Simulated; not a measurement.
# HfC (Imm2): a series of runs, part 2 of 2

The steps go on from the part before.

## 4. Relaxation of cell and atoms, LDA

Contents of input.yaml:

```yaml
crystal:
  lattice:
    - [-1.39667323, 2.49718051, 1.84733673]
    - [1.39667323, -2.49718051, 1.84733673]
    - [1.39667323, 2.49718051, -1.84733673]
  atoms:
    - { symbol: Hf, position: [0.98471183, 0.98471183, 0.0] }
    - { symbol: C, position: [0.67945483, 0.17945483, 0.5] }
hamiltonian:
  xc: lda
  pseudopotentials: { kind: paw }
kpoints:
  mp_grid: { grid: [12, 12, 12] }
scf:
  occupations: { method: fermi_dirac, width: 0.05 }
output:
  forces: true
  stress: true
  eigenvalues: true
relax:
  f_tol: 0.01
  max_steps: 40
  cell: { stress_tol: 0.05 }
```

Potentials or basis: built-in PAW.

The run is started by

```
$ dft run input.yaml --threads 2 --pin off --max-ram 5632MiB --backend cpu --events-out ev --progress --plain --runs-dir out
```

The log of the run:

```text
Warning: RAYON_NUM_THREADS=2 ignored (pool sized by the plan → 2); use --threads N
Engine: dft, x86_64-unknown-linux-gnu
Pseudopotentials: kind: paw
Pseudopotential: Hf, paw, valence charge 26, recommended cutoff 420 eV (normal), Hf.paw
Pseudopotential: C, paw, valence charge 4, recommended cutoff 420 eV (normal), C.paw
Functional definition: SPW92
  exchange = slater_x
  correlation = pw_c
Crystal: 2 atoms, lattice volume = 25.772 Å³
Basis set: ecut = 420 eV, 515 PW (Γ)
Bands: 19, of which v1, the nominal top of the filled ones, is band 15 counted from 1 (14 counted from 0)
Symmetry: 4 space group operations
Space group: Imm2 (ITA 44), of the structure as read, at distance tolerance 3.0e-5 Å
k-points: 280 of 1728 (time reversal used)
Non-local potential: Hf, projectors of the file, l = 0: 3, l = 1: 2, l = 2: 2, l = 3: 3
Non-local potential: C, projectors of the file, l = 0: 2, l = 1: 2, l = 2: 1
PAW form: soft (Blöchl's): semilocal exchange-correlation on the pseudo side does not see the compensation charge
PAW frozen core: Hf, regenerated for the run's functional, and the local potential with it (the file was generated under x = pbe(κ = 0.804, μ = 0.2195149727645171), c = pbe(β = 0.06672455060314922))
PAW frozen core: C, regenerated for the run's functional, and the local potential with it (the file was generated under x = pbe(κ = 0.804, μ = 0.2195149727645171), c = pbe(β = 0.06672455060314922))
PAW one-centre angular grid: Hf, 590 points (default); XC on 64 Gauss nodes
PAW one-centre angular grid: C, 110 points (default); XC on 64 Gauss nodes
Initial density: superposition of atomic densities (neutral atoms: chi_scale 0, normalization atom), corrected by the library's trained network
[... 139 lines left out ...]
  E_paw        = -6778.168471  (= ΣΔE_a)
  E_vpaw       = 1405.374063  (= ΣTr[D̂ρ^β])
  E_aug_tail   = 0.000007  (compensation charges beyond the density's cutoff)
  E_ewald      = -5351.950520
  E_core_change = 2.520075  (= ΣΔE_core)
  E_smearing   = -0.002631  (= −TS)
  E_closure    = -0.000000  (closes the sum)
  Σ components = -15721.878404   (vs F -15721.878404, Δ=0.00e0)
--- Forces (eV/Å), atoms counted from 1 ---
  atom   1  Hf     0.00000000     0.00000000     0.00002049
  atom   2  C     -0.00000000     0.00000000    -0.00002076
  max |Σ_I F_I| component: 2.67e-7 eV/Å
--- Stress (GPa, compression-positive) ---
        0.012128       0.000000      -0.000000
        0.000000       0.004283      -0.000000
       -0.000000      -0.000000      -0.006089
  P = ⅓ Tr σ = 0.0034 GPa (0.034 kbar)
--- Band table (eV; the first three rows and the last of 280) ---
  k-point 0: bands = ["-40.0124", "-8.4576", "-8.4576", "-8.4576", "8.4540", "9.9807", "9.9847", "9.9847", "9.9847", "10.0843", "10.0843", "10.0843", "22.0025", "22.0027", "22.0028", "22.1727", "22.1731", "22.1735", "24.3320"]
  k-point 1: bands = ["-40.0090", "-8.5168", "-8.4631", "-8.4631", "8.6395", "9.9835", "9.9881", "9.9895", "9.9895", "10.0798", "10.0798", "10.0845", "20.8078", "21.1335", "21.1338", "22.5325", "22.5329", "22.9593", "25.2173"]
  k-point 2: bands = ["-39.9995", "-8.6750", "-8.4782", "-8.4781", "9.1536", "9.9917", "10.0029", "10.0029", "10.0125", "10.0679", "10.0679", "10.0850", "19.3272", "19.9984", "19.9987", "23.0976", "23.0980", "23.4913", "26.8873"]
  k-point 279: bands = ["-39.9430", "-9.1764", "-8.7383", "-8.7382", "10.0168", "10.0168", "10.0196", "10.0506", "10.0533", "10.0549", "10.0549", "10.3905", "18.3939", "18.8644", "20.9129", "20.9134", "26.3866", "27.8758", "27.8758"]
--- Relaxed structure (9 steps of the walk, 9 accepted, 2 SCFs on fresh bases) ---
  F+E_penalty+E_count = -15721.87840435 eV   max|allowed force component| = 2.062e-5 eV/Å   (the final SCF, on the basis selected at the relaxed cell)
  cell:  # Å, volume = 23.9096 Å³
    - [-1.6167953971687108, 2.286545043415691, 1.616876794131057]
    - [1.6167953971687108, -2.286545043415691, 1.616876794131057]
    - [1.6167953971687108, 2.286545043415691, -1.616876794131057]
  atoms:
    - { symbol: Hf, position: [1.0820829520626083, 1.0820829520626083, 0.0] }
    - { symbol: C, position: [0.5820837079373914, 0.08208370793739156, 0.4999999999999999] }
```

It took 95 s on 2 threads of Intel Xeon at 2.70GHz, shared host; peak memory 0.51 GiB.

What came out:

* Free energy: -15721.8784 eV
* Relaxed volume: 11.95 Å³/atom
* Relaxed cell: a = 3.234 Å, b = 3.234 Å, c = 3.234 Å, α = 120.00°, β = 90.00°, γ = 120.00°
* Space group after relaxing (to 0.05 Å): Fm-3m (No. 225)
* Energy gained by relaxing: 2117.2 meV/atom
* Ionic steps: 11
* Pressure after relaxing: 0.0 GPa
* Band gap on the k mesh: none (metal or under the smearing width)

The path:
```csv
step,energy change (eV),largest force (eV/Å),volume (Å³)
1,0.0000,10.8944,25.77
2,-2.1898,5.2419,26.12
3,-3.4275,3.1270,24.47
4,-4.0204,1.6811,23.14
5,-4.2222,0.0027,23.87
6,-4.2233,0.0007,23.89
7,-4.2233,0.0000,23.88
8,-4.2340,0.0001,23.88
9,-4.2343,0.0003,23.91
10,-4.2343,0.0000,23.91
11,-4.2344,0.0000,23.91
```

Final structure:
```yaml
crystal:
  lattice:
    - [-1.61680, 2.28655, 1.61688]
    - [1.61680, -2.28655, 1.61688]
    - [1.61680, 2.28655, -1.61688]
  atoms:
    - { symbol: Hf, position: [0.08208, 0.08208, 0.00000] }
    - { symbol: C, position: [0.58208, 0.08208, 0.50000] }
```

Caveat: the plane-wave basis is chosen anew once the cell has moved, so the energies of steps on either side of that aren't comparable; the pressure holds a Pulay correction of +0.3 GPa for the finite cutoff; the PAW data sets come from PBE, with cores solved anew for the run's functional, which leaves a small shift of forces and pressure.

## 5. Relaxation of cell and atoms, PBEsol

Edit input.yaml of step 4 so:

```diff
@@ -9,3 +9,3 @@
 hamiltonian:
-  xc: lda
+  xc: pbesol
   pseudopotentials: { kind: paw }
```

The run is started by

```
$ dft run input.yaml --threads 2 --pin off --max-ram 5632MiB --backend cpu --events-out ev --progress --plain --runs-dir out
```

It took 86 s on 2 threads of Intel Xeon at 2.70GHz, shared host; peak memory 0.51 GiB.

The run converged. Its results:

* Free energy: -15846.7072 eV
* Relaxed volume: 12.22 Å³/atom
* Relaxed cell: a = 3.258 Å, b = 3.258 Å, c = 3.258 Å, α = 120.01°, β = 90.00°, γ = 119.99°
* Space group after relaxing (to 0.05 Å): Fm-3m (No. 225)
* Energy gained by relaxing: 2167.9 meV/atom
* Ionic steps: 10
* Pressure after relaxing: 0.0 GPa
* Band gap on the k mesh: none (metal or under the smearing width)

The path:
```csv
step,energy change (eV),largest force (eV/Å),volume (Å³)
1,0.0000,11.2654,25.77
2,-2.2598,5.3807,26.33
3,-3.5185,3.1697,24.86
4,-4.1217,1.6592,23.56
5,-4.3229,0.0023,24.40
6,-4.3237,0.0005,24.42
7,-4.3237,0.0000,24.42
8,-4.3354,0.0001,24.42
9,-4.3358,0.0002,24.45
10,-4.3358,0.0002,24.45
```

Final structure:
```cif
data_structure
_symmetry_space_group_name_H-M 'P 1'
_symmetry_Int_Tables_number 1
_cell_length_a 3.2578
_cell_length_b 3.2578
_cell_length_c 3.2578
_cell_angle_alpha 120.006
_cell_angle_beta 89.999
_cell_angle_gamma 119.995
_cell_volume 24.45
loop_
_atom_site_label
_atom_site_type_symbol
_atom_site_fract_x
_atom_site_fract_y
_atom_site_fract_z
_atom_site_occupancy
Hf1 Hf 0.08208 0.08208 0.00000 1
C1 C 0.58209 0.08209 0.50000 1
```

Levels at points of the mesh, in eV from the Fermi level:
| k point | band 11 | band 12 | band 13 | band 14 | band 15 | band 16 | band 17 | band 18 | band 19 |
| --- | --- | --- | --- | --- | --- | --- | --- | --- | --- |
| (0.00, 0.00, 0.00) | -10.86 | -10.86 | 1.06 | 1.06 | 1.06 | 1.28 | 1.28 | 1.28 | 3.38 |
| (0.00, 0.00, -0.50) | -10.86 | -8.37 | -6.36 | -3.16 | -3.16 | 5.37 | 5.38 | 5.86 | 6.63 |
| (0.00, -0.50, 0.00) | -10.89 | -10.56 | -2.62 | -1.99 | -0.06 | -0.06 | 5.38 | 6.87 | 6.87 |
| (0.00, -0.50, -0.50) | -10.86 | -8.37 | -6.36 | -3.16 | -3.16 | 5.37 | 5.38 | 5.86 | 6.63 |
| (-0.50, -0.50, -0.50) | -10.89 | -10.56 | -2.62 | -1.99 | -0.06 | -0.06 | 5.38 | 6.87 | 6.87 |

Caveat: the plane-wave basis is chosen anew once the cell has moved, so the energies of steps on either side of that aren't comparable; the PAW data sets come from PBE, with cores solved anew for the run's functional, which leaves a small shift of forces and pressure.

## 6. Single point, PBE

Edit input.yaml of step 5 so:

```diff
@@ -9,3 +9,3 @@
 hamiltonian:
-  xc: pbesol
+  xc: pbe
   pseudopotentials: { kind: paw }
@@ -14,3 +14,3 @@
 scf:
-  occupations: { method: fermi_dirac, width: 0.05 }
+  occupations: { method: gaussian, width: 0.013 }
 output:
@@ -19,5 +19 @@
   eigenvalues: true
-relax:
-  f_tol: 0.01
-  max_steps: 40
-  cell: { stress_tol: 0.05 }
```

Potentials or basis: built-in PAW.

The run is started by

```
$ dft run input.yaml --threads 2 --pin off --max-ram 5632MiB --backend cpu --events-out ev --progress --plain --runs-dir out
```

Wall time 7.2 s (2 threads of Intel Xeon at 2.70GHz, shared host); peak memory 0.46 GiB.

Results (log left out):

| Quantity | Value |
| --- | --- |
| Free energy | -15969.7669 eV |
| Pressure | 66.7 GPa |
| Largest force | 11.484 eV/Å |
| Band gap on the k mesh | 0.38 eV, indirect (least direct gap 0.87 eV) |

Forces on the atoms (eV/Å):
```
Hf    0.000   0.000  11.484
C     0.000   0.000 -11.484
```

Stress tensor (GPa, compression positive):
```
167.10   0.00   0.00
  0.00 -23.75   0.00
  0.00   0.00  56.88
```

Levels at points of the mesh, in eV from the valence-band top:
```
              k point  band 11  band 12  band 13  band 14  band 15  band 16  band 17  band 18  band 19
   (0.00, 0.00, 0.00)   -10.78   -10.72    -4.18    -3.16    -1.30     1.94     3.82     5.08     6.36
  (0.00, 0.00, -0.50)   -10.81    -8.20    -5.68    -2.57    -2.41     3.25     4.72     5.01     6.52
  (0.00, -0.50, 0.00)   -10.82    -9.50    -4.05    -1.66    -0.09     2.09     4.10     5.22     5.70
 (0.00, -0.50, -0.50)   -10.78    -9.23    -5.80    -3.96    -1.91     3.03     4.50     5.52     6.73
(-0.50, -0.50, -0.50)   -10.81    -9.72    -5.14    -3.32    -0.82     3.18     5.62     6.70     6.87
```

Caveat: the pressure on the cell as given is tens of GPa; the pressure holds a Pulay correction of +0.4 GPa for the finite cutoff; spin-orbit coupling is left out, which moves the levels of the heavy elements; forces of over 1 eV/Å show positions far from the minimum, so gaps and moduli don't describe the material at rest. A k mesh can miss the band edges.

## 7. Overview

```tsv
task	level	cell	smearing	gap on the mesh (eV)	pressure (GPa)	relaxed volume (Å³/atom)	largest force (eV/Å)
relaxation of cell and atoms	BLYP	relaxed	fermi-dirac 0.05 eV	none	0.0	12.98	-
single point	PBE	as given	gaussian 0.012 eV	0.38	66.7	-	11.48
relaxation of cell and atoms	LDA	relaxed	fermi-dirac 0.05 eV	none	0.0	11.95	-
relaxation of cell and atoms	PBEsol	relaxed	fermi-dirac 0.05 eV	none	0.0	12.22	-
single point	PBE	as given	gaussian 0.013 eV	0.38	66.7	-	11.48
```

Alike in all rows: potentials or basis built-in PAW; no spin polarisation; k mesh 12 × 12 × 12; cutoff (eV) 420.

Caveats: the plane-wave basis is chosen anew once the cell has moved, so the energies of steps on either side of that aren't comparable (some runs); the PAW data sets come from PBE, with cores solved anew for the run's functional, which leaves a small shift of forces and pressure (some runs); the pressure on the cell as given is tens of GPa (some runs); spin-orbit coupling is left out, which moves the levels of the heavy elements (some runs); forces of over 1 eV/Å show positions far from the minimum, so gaps and moduli don't describe the material at rest (some runs).

Absolute energies hang on the potentials; compare differences alone.
